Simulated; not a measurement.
**Ta2O5: properties of a relaxed candidate**

This session takes a relaxed cell of Ta2O5 and sets out to see whether it has a gap, which orbitals make up the states near it and how charge is shared, tighten the relaxation and compute its phonons.

Method: DFT PBE, scalar-relativistic, plane waves, PAW.

1 further run of the same task is left out (set aside as unsound or not needed).

### 1 The system as given

Symmetry: P6/mmm, No. 191, hexagonal system. The conventional cell has a = 6.619 Å, b = 6.619 Å, c = 3.901 Å, α = 90.00°, β = 90.00°, γ = 120.00°. Around Ta (site symmetry -6m2) lie 5 O at 1.91 to 1.95 Å. Around O (site symmetry -6m2) lie 2 Ta at 1.95 Å. Around O (site symmetry mmm) lie 2 Ta at 1.91 Å.

Structure file:

```
Ta O
1.0
     6.61938    0.00000    0.00000
    -3.30969    5.73255    0.00000
     0.00000    0.00000    3.90135
Ta O
2 5
Direct
  0.33333 0.66667 0.50000
  0.66667 0.33333 0.50000
  0.33333 0.66667 0.00000
  0.00000 0.50000 0.50000
  0.50000 0.50000 0.50000
  0.50000 0.00000 0.50000
  0.66667 0.33333 0.00000
```

The cell was relaxed beforehand at this level, from a generated guess; it is a trial structure. At a tolerance of 0.02 Å it has space group P6/mmm (No. 191); it has 21.15 Å³/atom, an uncorrected energy of -2.77 eV/atom over the elements.

### 2 Electronic structure at the relaxed geometry

input.yaml

```yaml
crystal:
  lattice:
    - [6.6193811058, 2.89e-08, 0.0]
    - [-3.3096905779, 5.7325521805, 0.0]
    - [0.0, 0.0, 3.9013482]
  atoms:
    - { symbol: Ta, position: [0.3333333333, 0.6666666667, 0.5] }
    - { symbol: Ta, position: [0.6666666667, 0.3333333333, 0.5] }
    - { symbol: O, position: [0.3333333333, 0.6666666667, 0.0] }
    - { symbol: O, position: [0.0, 0.5, 0.5] }
    - { symbol: O, position: [0.5, 0.5, 0.5] }
    - { symbol: O, position: [0.5, 0.0, 0.5] }
    - { symbol: O, position: [0.6666666667, 0.3333333333, 0.0] }
basis:
  ecutwfc: 420
kpoints:
  mp_grid: { grid: [6, 6, 8] }
  band_path:
    path:
      - [[0.0, 0.0, 0.0], [0.5, 0.0, 0.0], [0.33333333, 0.33333333, 0.0], [0.0, 0.0, 0.0], [0.0, 0.0, 0.5], [0.5, 0.0, 0.5], [0.33333333, 0.33333333, 0.5], [0.0, 0.0, 0.5]]
      - [[0.5, 0.0, 0.5], [0.5, 0.0, 0.0]]
      - [[0.33333333, 0.33333333, 0.5], [0.33333333, 0.33333333, 0.0]]
    npoints: 14
hamiltonian:
  xc: pbe
scf:
  occupations: { method: gaussian, width: 0.02 }
  n_extra_bands: 17
output:
  forces: true
  stress: true
  eigenvalues: true
  populations: true
  dos: { projected: true, de: 0.02, nscf_kmesh: { grid: [9, 9, 12] } }
  bader: true
  write_density: true
  write_potential: true
  elf: true
  volumetric_format: npy
```

Started as:

```console
$ dft run input.yaml --threads 4 --pin off --max-ram 8192MiB --backend cpu --events-out ev --progress --plain --runs-dir out
```

Output:

```text
Warning: RAYON_NUM_THREADS=4 ignored (pool sized by the plan → 4); use --threads N
scf.n_extra_bands = 17 over 28 filled bands (N_el = 56.0): the run solves 45 bands
Engine: dft, aarch64-unknown-linux-gnu
Pseudopotentials: kind: paw
Pseudopotential: Ta, paw, valence charge 13, recommended cutoff 420 eV (normal), Ta.paw
Pseudopotential: O, paw, valence charge 6, recommended cutoff 420 eV (normal), O.paw
Functional definition: PBE
  parameter kappa = 0.804
  parameter beta = 0.06672455060314922
  exchange = pbe_x(kappa = kappa, mu = beta*pi^2/3)
  correlation = pbe_c(beta = beta)
Crystal: 7 atoms, lattice volume = 148.040 Å³
Basis set: ecut = 420 eV, 2881 PW (Γ), exchange–correlation on 90×90×54 points (8 copies of the dense FFT grid, shifted against one another)
Bands: 45, of which v1, the nominal top of the filled ones, is band 28 counted from 1 (27 counted from 0)
Symmetry: 24 space group operations
Space group: P6/mmm (ITA 191), of the structure as read, at distance tolerance 5.3e-5 Å
k-points: 35 of 288
Non-local potential: Ta, projectors of the file, l = 0: 3, l = 1: 2, l = 2: 2, l = 3: 1
Non-local potential: O, projectors of the file, l = 0: 2, l = 1: 2, l = 2: 1
PAW form: soft (Blöchl's): semilocal exchange-correlation on the pseudo side does not see the compensation charge
PAW one-centre angular grid: Ta, 590 points (default); XC on 64 Gauss nodes
PAW one-centre angular grid: O, 110 points (default); XC on 64 Gauss nodes
Initial density: superposition of atomic densities (neutral atoms: chi_scale 0, normalization atom), corrected by the library's trained network
Initial wavefunctions: pseudopotential atomic-orbital guess
Functional: x = pbe(κ = 0.804, μ = 0.2195149727645171), c = pbe(β = 0.06672455060314922)
SCF iter   1: F=—  HF=-22708.731790 eV  |F-HF|=—  |Δ(HF+E_count)|=         —  Δρ=3.42e-3  dr2=1.21e-2  ethr=1.77e-3  ⟨swp⟩=6.0  Hψ=6458  notcnv=0  defer=156
preconditioner: auto → Resta (q_TF=auto, 2.320 Å⁻¹)  ε∞=2.9  [insulator: Δε(μ)=2.475 eV  Ē_g=14.014 eV  σ=0.020 eV  W_gap=1.00  n_scr=32 (ndim 8)  ℏωp=19.3 eV  f_vac=0.364  D(μ)=0.00/eV (n_scr^D=0)  ε∞_Penn≈2.9  vacuum switching on, ρ_ref=1.4e-2 e/Å³]
SCF iter   2: F=—  HF=-22708.732182 eV  |F-HF|=—  |Δ(HF+E_count)|=   3.92e-4  Δρ=1.86e-3  dr2=2.65e-3  ethr=2.17e-5  ⟨swp⟩=2.2  Hψ=2629  notcnv=0  defer=328
SCF iter   3: F=—  HF=-22708.732459 eV  |F-HF|=—  |Δ(HF+E_count)|=   2.77e-4  Δρ=8.32e-4  dr2=4.92e-4  ethr=4.73e-6  ⟨swp⟩=2.0  Hψ=2085  notcnv=0  defer=328
SCF iter   4: F=—  HF=-22708.733124 eV  |F-HF|=—  |Δ(HF+E_count)|=   6.66e-4  Δρ=2.44e-4  dr2=4.91e-5  ethr=8.79e-7  ⟨swp⟩=2.3  Hψ=1868  notcnv=0  defer=328
SCF iter   5: F=—  HF=-22708.733863 eV  |F-HF|=—  |Δ(HF+E_count)|=   7.39e-4  Δρ=6.50e-5  dr2=5.10e-6  ethr=8.78e-8  ⟨swp⟩=2.3  Hψ=2155  notcnv=0  defer=328
SCF iter   6: F=—  HF=-22708.733867 eV  |F-HF|=—  |Δ(HF+E_count)|=   3.40e-6  Δρ=1.35e-5  dr2=1.69e-7  ethr=9.11e-9  ⟨swp⟩=2.0  Hψ=1746  notcnv=0  defer=328
SCF iter   7: F=-22708.733867 eV  HF=-22708.733867 eV  |F-HF|=4.04e-9  |Δ(HF+E_count)|=   2.47e-7  Δρ=2.06e-6  dr2=4.07e-9  ethr=1.79e-10  ⟨swp⟩=15.5  Hψ=10759  notcnv=0
SCF 1 converged in 7 iterations: F = -22708.733867 eV  dr2 = 4.07e-9
NSCF: frozen V_eff on 129 k-points
NSCF: frozen V_eff on 84 k-points
WARN: The output density's exchange-correlation potential varies sharply where the density is thin. Do not read a vacuum level from v_tot or v_xc, or from such a field of the output density. On a cell that repeats whose density bears no net charge and no dipole along the vacuum's axis use v_es (v_loc + v_h of the components); under efield.dipole_correction with no amplitude use v_es + v_field, which holds any external_charges[].barrier, or the levels of the report's work_function block, which leave it out; under a non-zero efield.amplitude the vacuum is tilted and has no level; on a cell that repeats and bears such a dipole with no correction it is tilted too, and efield.dipole_correction with no amplitude gives each side of its ramp a level where efield: is served; in a cell that repeats whose density bears a net charge (total_charge, or a fill off its count) it is curved and has none; of a slab under crystal.periodic whose density bears no net charge use v_es, which has a level on each side, short of where the two are joined; of another it falls or rises all the way out and has none; of a slab beside external_charges read slab_vacuum_level instead, which it has where they leave it neutral. The grid or the basis barely resolves most such structure, and the values can differ between equally converged runs; as a rule a tighter scf.convergence.dr2_threshold does not remove it. Where the density itself ripples (under the LDA too) a higher basis.ecutwfc lessens it. The files hold the spikes' plane waves up to the density's cutoff. Files: v_tot_of_output_density and the like, and their columns of v_z.tsv (output.write_potential); v_xc_of_output_density and the like, and their columns of v_comp_z.tsv (output.write_potential_components). Measured: with its Gaussian average of σ = 0.25 Å subtracted twice, the exchange-correlation potential is over 0.1 eV at 843 of the grid points where the equally averaged density (valence and model cores) is under 1e-3 e/Å³, and 2.38 eV at the most among them, at an averaged density of 1.4e-4 e/Å³. The input density's (outcome.potential() and, of a run that writes arrays, v_tot and v_xc) is over 0.1 eV, so measured, at 819 points of its own thin density, 2.37 eV at the most. See output.write_potential in the manual, Limitations
SCF converged after 7 iterations
Free energy (F): -22708.733867 eV
Harris-Foulkes:  -22708.733867 eV  (|F-HF|=4.04e-9)
Internal energy: -22708.733867 eV  (E = F + TS)
E sigma→0 (E₀):  -22708.733867 eV
Fermi energy:    3.765717 eV
--- Per-component energies (eV) ---
  E_band       = -792.594084
  E_kinetic    = 1596.609215
  E_local      = -6633.485023  (includes V_loc(G=0)·N_el)
  E_nonlocal   = 269.835627
  E_hartree    = 2625.981779
  E_xc         = -800.660141
  E_vxc        = -871.462051  (∫ρ·V_xc dr)
  E_paw        = -17584.962365  (= ΣΔE_a)
  E_vpaw       = -406.069044  (= ΣTr[D̂ρ^β])
  E_aug_tail   = 0.012435  (compensation charges beyond the density's cutoff)
  E_ewald      = -2182.065394
  E_smearing   = -0.000000  (= −TS)
  E_closure    = 0.000000  (closes the sum)
  Σ components = -22708.733867   (vs F -22708.733867, Δ=0.00e0)
--- Forces (eV/Å), atoms counted from 1 ---
  atom   1  Ta    -0.00000000     0.00000000     0.00000000
  atom   2  Ta     0.00000000     0.00000000     0.00000000
  atom   3  O     -0.00000000     0.00000000     0.00000000
  atom   4  O      0.00000000     0.00000000     0.00000000
  atom   5  O      0.00000000     0.00000000     0.00000000
  atom   6  O      0.00000000     0.00000000     0.00000000
  atom   7  O      0.00000000     0.00000000     0.00000000
  max |Σ_I F_I| component: 5.78e-18 eV/Å
--- Stress (GPa, compression-positive) ---
       -0.003074       0.000000       0.000000
        0.000000      -0.003074       0.000000
        0.000000       0.000000      -0.040455
  P = ⅓ Tr σ = -0.0155 GPa (-0.155 kbar)
--- Band table (eV; the first three rows and the last of 35) ---
  k-point 0: bands = ["-65.1041", "-65.1030", "-31.8632", "-31.8632", "-31.7530", "-31.7530", "-31.5156", "-31.5060", "-15.2163", "-14.3004", "-14.2608", "-14.2608", "-14.2364", "-3.0493", "-2.4138", "-2.4138", "-0.2950", "-0.2950", "0.0180", "0.0180", "0.2679", "0.7511", "1.2540", "1.2540", "1.3708", "1.8754", "1.8754", "2.0297", "5.0117", "5.0117", "6.0906", "6.0906", "6.7501", "7.5001", "7.5001", "9.7959", "10.1164", "10.1164", "11.1264", "12.7381", "12.8128", "12.8128", "13.5495", "13.5760", "13.5760"]
  k-point 1: bands = ["-65.1040", "-65.1029", "-31.8625", "-31.8625", "-31.7524", "-31.7524", "-31.5317", "-31.5219", "-15.1882", "-14.2575", "-14.2575", "-14.1231", "-14.0860", "-3.0468", "-2.4092", "-2.4092", "-0.6714", "-0.6714", "-0.0310", "0.0250", "0.0250", "0.6268", "0.7556", "1.4896", "1.5314", "1.5314", "1.6077", "1.6077", "5.5384", "5.5384", "6.0757", "6.0757", "6.9097", "7.7049", "7.7049", "10.1528", "10.1528", "10.3814", "11.9208", "12.8013", "12.8013", "12.9705", "13.6586", "13.7134", "13.7134"]
  k-point 2: bands = ["-65.1038", "-65.1027", "-31.8608", "-31.8608", "-31.7508", "-31.7508", "-31.5702", "-31.5602", "-15.1397", "-14.2494", "-14.2494", "-13.6698", "-13.6605", "-3.0425", "-2.3979", "-2.3979", "-1.2629", "-1.2629", "-1.1270", "-0.9135", "0.0427", "0.0427", "0.7665", "0.8701", "0.9353", "0.9353", "2.1169", "2.1169", "6.0572", "6.0572", "6.6143", "6.6143", "7.3559", "8.2601", "8.2601", "10.2514", "10.2514", "11.0816", "12.7486", "12.7486", "12.8828", "13.2330", "14.1002", "14.1002", "14.1850"]
  k-point 34: bands = ["-65.1030", "-65.1030", "-31.8629", "-31.8039", "-31.8039", "-31.7439", "-31.6186", "-31.6186", "-14.6860", "-14.6860", "-14.2431", "-12.9163", "-12.9163", "-2.9080", "-2.9080", "-2.4772", "-2.4772", "-1.8752", "-1.8057", "-1.2467", "-1.2467", "-0.7042", "0.1490", "0.1948", "0.1948", "1.9293", "1.9293", "2.4753", "8.0816", "8.1021", "8.1021", "8.1069", "8.5012", "8.5012", "8.6816", "9.0492", "10.6981", "10.7052", "10.7052", "11.0709", "12.1804", "12.1804", "14.9353", "14.9353", "15.3727"]
--- Löwdin populations: 7 sites ---
  site symbol       q [e]
     0     Ta     11.1986
     1     Ta     11.1986
     2      O      6.6906
     3      O      6.6482
     4      O      6.6482
     5      O      6.6482
     6      O      6.6906
  spilling = 0.004949 (of n_electrons = 56.000000)
--- Bader charges: 7 sites ---
  site symbol  charge [e]  shift [e]
     0     Ta      2.9215     0.0082
     1     Ta      2.9215     0.0082
     2      O     -1.1745     0.0027
     3      O     -1.1647     0.0037
     4      O     -1.1646     0.0036
     5      O     -1.1647     0.0037
     6      O     -1.1745     0.0027
  estimated error of the sums over rays = 4.2e-4 e
```

It took 30 s on 4 threads of Arm Neoverse V1, shared host; peak memory 0.74 GiB.

Per atom:

```tsv
atom	Löwdin electrons	Bader charge (e)	Bader volume (Å³)
Ta1	11.20	+2.92	11.3
Ta2	11.20	+2.92	11.3
O3	6.69	-1.17	17.5
O4	6.65	-1.16	18.2
O5	6.65	-1.16	18.2
O6	6.65	-1.16	18.2
O7	6.69	-1.17	17.5
```

The Löwdin counts miss 0.28 of the 56 electrons, which the atomic orbitals do not span, so they are no charges.

bands.tsv at the labelled points (eV, zero at the valence-band top; the bands nearest the gap):

| point | band 25 | band 26 | band 27 | band 28 | band 29 | band 30 | band 31 | band 32 |
| --- | --- | --- | --- | --- | --- | --- | --- | --- |
| Γ | -1.15 | -0.64 | -0.64 | -0.49 | 2.49 | 2.49 | 3.57 | 3.57 |
| M | -1.03 | -0.98 | -0.84 | -0.77 | 2.55 | 3.45 | 4.13 | 4.63 |
| K | -0.95 | -0.94 | -0.94 | -0.92 | 2.58 | 3.80 | 3.80 | 4.87 |
| Γ | -1.15 | -0.64 | -0.64 | -0.49 | 2.49 | 2.49 | 3.57 | 3.57 |
| A | -1.98 | -1.74 | 0.00 | 0.00 | 3.54 | 3.54 | 5.51 | 5.51 |
| L | -1.92 | -0.85 | -0.39 | -0.03 | 4.64 | 5.39 | 5.55 | 5.84 |
| H | -2.33 | -0.59 | -0.59 | -0.04 | 5.56 | 5.58 | 5.58 | 5.59 |
| A | -1.98 | -1.74 | 0.00 | 0.00 | 3.54 | 3.54 | 5.51 | 5.51 |
| L | -1.92 | -0.85 | -0.39 | -0.03 | 4.64 | 5.39 | 5.55 | 5.84 |
| M | -1.03 | -0.98 | -0.84 | -0.77 | 2.55 | 3.45 | 4.13 | 4.63 |
| H | -2.33 | -0.59 | -0.59 | -0.04 | 5.56 | 5.58 | 5.58 | 5.59 |
| K | -0.95 | -0.94 | -0.94 | -0.92 | 2.58 | 3.80 | 3.80 | 4.87 |

Highest filled and lowest empty level along the path:

```
distance (1/Å)  highest filled (eV)  lowest empty (eV)
          0.00                -0.49               2.49
          0.16                -0.55               2.50
          0.31                -0.69               2.53
          0.47                -0.76               2.55
          0.59                -0.77               2.55
          0.68                -0.81               2.56
          0.77                -0.87               2.57
          0.86                -0.92               2.58
          1.05                -0.82               2.56
          1.23                -0.65               2.52
          1.41                -0.51               2.50
          1.61                -0.70               2.68
          1.84                -0.53               3.54
          2.07                -0.12               3.54
          2.30                 0.00               3.54
          2.46                 0.00               3.71
          2.62                -0.02               4.14
          2.77                -0.03               4.57
          2.90                -0.03               4.67
          2.99                -0.03               4.84
          3.08                -0.04               5.16
          3.17                -0.04               5.56
          3.35                -0.03               4.78
          3.53                -0.01               4.05
          3.71                 0.00               3.60
          3.86                -0.03               4.64
          4.09                -0.20               4.53
          4.32                -0.61               3.47
          4.55                -0.80               2.59
          4.72                -0.07               5.32
          4.95                -0.28               4.37
          5.18                -0.71               3.18
          5.41                -0.92               2.58
```

States per cell in windows of 1 eV, from dos.tsv and pdos.tsv (zero at the valence-band top):

```
from  to  total  Ta 5d  O 2p
  -5  -4   5.91   1.66  3.99
  -4  -3   4.21   0.99  3.11
  -3  -2   7.46   1.03  6.22
  -2  -1   3.96   0.29  3.57
  -1   0   5.53   0.10  5.36
   0   1   0.01   0.00  0.01
   1   2   0.00   0.00  0.00
   2   3   0.55   0.52  0.02
   3   4   1.87   1.48  0.22
   4   5   4.51   3.01  0.77
   5   6   5.15   2.85  1.17
   6   7   4.67   2.38  1.07
   7   8   2.64   0.95  0.44
```

A further 29 or so states lie below the table's range.

Density in a lattice plane of the grid's cell (edges 6.62 and 6.62 Å, at 0.500 of the third edge), which holds Ta and O.

Ten even steps from ' ' (0.00 e/Å³) to '@' (7.70 e/Å³):
```
                  ..==##**--..                  
                  ..::--::..                    
                  ......                        
                ..::::..                        
            ..::==++==::                        
            --++++++++::                        
          ::++++==++==..                        
..::::....::++++++--....::::::..                
****==....::----::....--****==..            ..--
@@##--..          ..--##@@##--..          ..--##
**--..            ..==****--....::----::....==**
..                ..::::::....--++++++::....::::
                          ..==++==++++::        
                          ::++++++++--          
                          ::==++==::..          
                          ..::::..              
                          ......                
                      ..::--::..                
                    ..--**##==..                
                    --##@@##--                  
```
Columns run along the first of these edges and rows up along the second, over one cell in 24 and 20 even steps from the bottom left corner. Atoms in the plane (fractional): Ta at (0.33, 0.67), Ta at (0.67, 0.33), O at (0.00, 0.50), O at (0.50, 0.50), O at (0.50, 0.00).

ELF in the same plane.

Values, 12 rows by 12 columns:
```
0.00 0.00 0.02 0.25 0.68 0.81 0.80 0.68 0.25 0.02 0.00 0.00
0.01 0.02 0.02 0.08 0.21 0.30 0.21 0.09 0.03 0.02 0.01 0.00
0.18 0.25 0.08 0.39 0.69 0.72 0.37 0.09 0.24 0.17 0.02 0.02
0.60 0.68 0.21 0.69 0.04 0.71 0.20 0.67 0.60 0.24 0.03 0.25
0.80 0.81 0.30 0.72 0.71 0.31 0.80 0.81 0.67 0.09 0.09 0.68
0.20 0.80 0.21 0.37 0.20 0.80 0.20 0.80 0.20 0.37 0.21 0.80
0.80 0.68 0.09 0.09 0.67 0.81 0.80 0.31 0.71 0.72 0.30 0.81
0.60 0.25 0.03 0.24 0.60 0.67 0.20 0.71 0.04 0.69 0.21 0.68
0.18 0.02 0.02 0.17 0.24 0.09 0.37 0.72 0.69 0.39 0.08 0.25
0.01 0.00 0.01 0.02 0.03 0.09 0.21 0.30 0.21 0.08 0.02 0.02
0.00 0.00 0.00 0.02 0.25 0.68 0.80 0.81 0.68 0.25 0.02 0.00
0.00 0.00 0.01 0.18 0.60 0.80 0.20 0.80 0.60 0.18 0.01 0.00
```
Columns run along the first of these edges and rows up along the second, over one cell in 12 and 12 even steps from the bottom left corner. Atoms in the plane (fractional): Ta at (0.33, 0.67), Ta at (0.67, 0.33), O at (0.00, 0.50), O at (0.50, 0.50), O at (0.50, 0.00).

Both are smooth fields of the valence electrons: close to the nuclei they are not physical.

Maxima of ELF outside the ion cores: 0.84 in the shell around O, 0.6 Å from O; 0.83 beside O, off the lines to its neighbours, 0.7 Å from O.

### 3 Variant: pseudopotentials.kind nc, pseudopotentials.accuracy standard, ecutwfc left out

input.yaml

```yaml
crystal:
  lattice:
    - [6.6193811058, 2.89e-08, 0.0]
    - [-3.3096905779, 5.7325521805, 0.0]
    - [0.0, 0.0, 3.9013482]
  atoms:
    - { symbol: Ta, position: [0.3333333333, 0.6666666667, 0.5] }
    - { symbol: Ta, position: [0.6666666667, 0.3333333333, 0.5] }
    - { symbol: O, position: [0.3333333333, 0.6666666667, 0.0] }
    - { symbol: O, position: [0.0, 0.5, 0.5] }
    - { symbol: O, position: [0.5, 0.5, 0.5] }
    - { symbol: O, position: [0.5, 0.0, 0.5] }
    - { symbol: O, position: [0.6666666667, 0.3333333333, 0.0] }
kpoints:
  mp_grid: { grid: [6, 6, 8] }
hamiltonian:
  xc: pbe
  pseudopotentials: { kind: nc, accuracy: standard }
scf:
  occupations: { method: gaussian, width: 0.02 }
output:
  forces: true
  eigenvalues: true
  stress: true
```

Started as:

```console
$ dft run input.yaml --threads 4 --pin off --max-ram 8192MiB --backend cpu --events-out ev --progress --plain --runs-dir out
```

Output, cut to the lines that bear on the results:

```text
Warning: RAYON_NUM_THREADS=4 ignored (pool sized by the plan → 4); use --threads N
[...]
Pseudopotentials: kind: nc
Pseudopotential: Ta, nc, valence charge 13, recommended cutoff 789.130201 eV (normal), Ta.nc.paw (PseudoDojo's, or run here from an input of PseudoDojo's; its table is named by hamiltonian.pseudopotentials.accuracy)
Pseudopotential: O, nc, valence charge 6, recommended cutoff 1142.878222 eV (normal), O.nc.paw (PseudoDojo's, or run here from an input of PseudoDojo's; its table is named by hamiltonian.pseudopotentials.accuracy)
Functional definition: PBE
[...]
Crystal: 7 atoms, lattice volume = 148.040 Å³
Basis set: ecut = 1142.878222 eV, 12981 PW (Γ), exchange–correlation on 150×150×90 points (8 copies of the dense FFT grid, shifted against one another)
Bands: 35, of which v1, the nominal top of the filled ones, is band 28 counted from 1 (27 counted from 0)
Symmetry: 24 space group operations
[...]
SCF iter  10: F=-5801.853543 eV  HF=-5801.853543 eV  |F-HF|=1.38e-8  |Δ(HF+E_count)|=   3.27e-6  Δρ=1.48e-6  dr2=2.76e-9  ethr=1.79e-10  ⟨swp⟩=12.3  Hψ=6222  notcnv=0
[...]
SCF converged after 10 iterations
Free energy (F): -5801.853543 eV
[...]
E sigma→0 (E₀):  -5801.853543 eV
Fermi energy:    3.717989 eV
[...]
--- Forces (eV/Å), atoms counted from 1 ---
  atom   1  Ta    -0.00000000     0.00000000     0.00000000
  atom   2  Ta     0.00000000    -0.00000000     0.00000000
  atom   3  O     -0.00000000     0.00000000     0.00000000
  atom   4  O      0.00000000     0.00000000     0.00000000
  atom   5  O      0.00000000    -0.00000000     0.00000000
  atom   6  O      0.00000000     0.00000000     0.00000000
  atom   7  O      0.00000000    -0.00000000     0.00000000
[...]
--- Stress (GPa, compression-positive) ---
       -0.722858       0.000000       0.000000
        0.000000      -0.722858       0.000000
        0.000000       0.000000      -1.020351
  P = ⅓ Tr σ = -0.8220 GPa (-8.220 kbar)
--- Band table (eV; the first three rows and the last of 35) ---
[...]
```

Wall time 13 s (4 threads of Arm Neoverse V1, shared host); peak memory 1.2 GiB.

```tsv
run	ending	energy change	pressure (GPa)	gap (eV)	force (eV/Å)	cycles	time
step 2	converged	-	0.0	2.49	0.00	7	30 s
variant	converged	not comparable	-0.8	2.51	0.00	10	13 s
```

After a change of potentials the difference of the totals has no physical meaning; the pressure goes from 0.0 to -0.8 GPa. The cutoff changed too.

[end of part 1 of 2]
